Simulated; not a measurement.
The calculation used an electronic-structure code, DFT PBE, scalar-relativistic, plane waves, PAW. Settings: cutoff 420 eV, Γ-centred meshes spaced at most about 0.3 Å⁻¹, and about 0.25 Å⁻¹ or finer for metals (2π included), Gaussian smearing. Spin is collinear.

All energies are static (0 K, no zero-point motion).

Compare these two cells of YRhC4N4, each relaxed at this level.

1. (parallel moments up to 1.2 μB)

Space group P-43m (No. 215). a = 6.472 Å, b = 6.472 Å, c = 6.472 Å, α = 90.00°, β = 90.00°, γ = 90.00°
```tsv
atom	site	symmetry	x	y	z
Y	1a	-43m	0.0000	0.0000	0.0000
Rh	1b	-43m	0.5000	0.5000	0.5000
C	4e	.3m	0.2125	0.2125	0.2125
N	4e	.3m	0.3172	0.3172	0.3172
```

2. (parallel moments up to 0.7 μB)

Space group P-43m (No. 215). a = 6.236 Å, b = 6.236 Å, c = 6.236 Å, α = 90.00°, β = 90.00°, γ = 90.00°
```
atom  site  symmetry       x       y       z
   Y    1b      -43m  0.5000  0.5000  0.5000
  Rh    1a      -43m  0.0000  0.0000  0.0000
   C    4e       .3m  0.1831  0.1831  0.1831
   N    4e       .3m  0.2929  0.2929  0.2929
```

Question: Which placement of the atoms is lower in energy, and by how much?

Answer: Cell 2 is lower, by 0.32 eV/atom. The two share one framework of sites and differ in which element sits where. Cell 1 has space group P-43m (No. 215), 27.1 Å³/atom and no gap on its mesh; cell 2 has space group P-43m (No. 215), 24.3 Å³/atom and no gap. The shortest distance is 1.17 Å (C–N) in cell 1 and 1.19 Å (C–N) in cell 2. The denser one is the lower, and pressure would at first widen the difference. Even the lower one lies +0.09 eV/atom against the reference forms of the elements (uncorrected), a margin that errors in the energy of the gaseous reference can exceed. In cell 1, Y is surrounded by 4 C at 2.38 Å; around Rh lie 4 N at 2.05 Å; C has 1 N at 1.17 Å and 1 Y at 2.38 Å; around N lie 1 C at 1.17 Å and 1 Rh at 2.05 Å. In cell 2, Y has 4 N at 2.24 Å; Rh has 4 C at 1.98 Å; C is surrounded by 1 N at 1.19 Å and 1 Rh at 1.98 Å; around N lie 1 C at 1.19 Å and 1 Y at 2.24 Å. Both come from invented guesses.

The magnetic state reached may not be the lowest. Cells relaxed within their symmetry can be saddle points.
